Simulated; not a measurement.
A generator proposed this cell of ZrF3.

```cif
data_structure
_symmetry_space_group_name_H-M 'Pm-3m'
_symmetry_Int_Tables_number 221
_cell_length_a 3.7242
_cell_length_b 3.7242
_cell_length_c 3.7242
_cell_angle_alpha 90.000
_cell_angle_beta 90.000
_cell_angle_gamma 90.000
_cell_volume 51.65
loop_
_atom_site_label
_atom_site_type_symbol
_atom_site_symmetry_multiplicity
_atom_site_Wyckoff_symbol
_atom_site_fract_x
_atom_site_fract_y
_atom_site_fract_z
_atom_site_occupancy
Zr1 Zr 1 a 0.00000 0.00000 0.00000 1
F1 F 3 c 0.50000 0.50000 0.00000 1
```

Theory: DFT PBE, scalar-relativistic, plane waves, PAW. Cutoff 420 eV; k points 6×6×6 on the computed 4-atom cell (Γ-centred); Gaussian smearing, width 0.10 eV; no spin polarisation.

Formation energies are uncorrected and refer to the elements' standard structures at the same level (F₂ as a molecule).

**Question.** Estimate its pressure, forces and energy as it stands.

**Answer.** The pressure is -22.8 GPa (it wants to contract), the largest force is 0.00 eV/Å (symmetry fixes the atoms), and the energy is −2.52 eV/atom against the elements. The shortest distance is 2.63 Å.

**Question.** How much does it gain on relaxing, and where does it end?

**Answer.** Relaxing gains about 0.25 eV/atom (the start's value is from the coarse mesh, so the gain is rough) in 12 ionic steps and ends at −2.77 eV/atom on the finer mesh. The symmetry stays Pm-3m (No. 221). The volume per atom shrinks by 21.5 %, from 12.9 to 10.1 Å³. The shortest distance goes from 2.63 Å (Zr–F and F–F) to 2.43 Å (Zr–F and F–F). Conventional cell: a = 3.435 Å. Zr has 12 F at 2.43 Å; around F lie 4 Zr at 2.43 Å and 8 F at 2.43 Å.

The last run used collinear spin, a 14×14×14 mesh for its 4-atom cell and Gaussian smearing of 0.10 eV. The relaxation can't lower the symmetry of the start. A structure relaxed within its symmetry needn't be a true minimum.

Wall times with 4 atoms in the input, where recorded: PBE single point (2 runs), 0.57 to 1.6 s each; PBE cell relaxation (2 runs), 4.2 to 21 s each. They ran on one thread of AMD EPYC 9R45 (Zen 5). Launch command: `dft run input.yaml --threads 1 --pin off --max-ram 2048MiB --backend cpu --events-out ev --progress --plain --runs-dir out`. The times give a sense of scale, and aren't a controlled comparison. The hosts were shared, and the program was a development build.
